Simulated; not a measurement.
A crystal relaxed with r2SCAN in a PAW code has space group I-4m2 (No. 119) and a = 3.123 Å, c = 13.209 Å.

```csv
atom,site,x,y,z
Al,4e,0.5000,0.5000,0.3316
Xx,2d,0.5000,0.0000,0.2500
Xx,4f,0.0000,0.5000,0.0877
Ga,2b,0.5000,0.5000,0.0000
```

r2SCAN gives a direct gap of 3.78 eV at Γ. HSE06 gives an indirect gap of 4.46 eV, from Γ to X; the least direct gap is 4.56 eV at Γ. Meshes: r2SCAN 12×12×12, HSE06 6×6×6.

Problem. Which element is Xx?
A. P
B. N
C. Sb
D. Bi

Solution. B. Xx is N: Al2GaN3, ordered on the zincblende lattice (I-4m2) with 6 atoms a cell. Al has 4 N at 1.89–1.90 Å; N has 4 Al at 1.90 Å; N has 2 Al at 1.89 Å and 2 Ga at 1.94 Å; Ga has 4 N at 1.94 Å.

All values are calculated for a non-magnetic cell, which may be hypothetical.

Time and hardware: 6 timed runs behind this (inputs of 6 atoms) took 8.7 s to 2 min of wall time each (median 49 s), on 4 threads of Arm Neoverse V2. The hosts were shared, and the program was a development build.
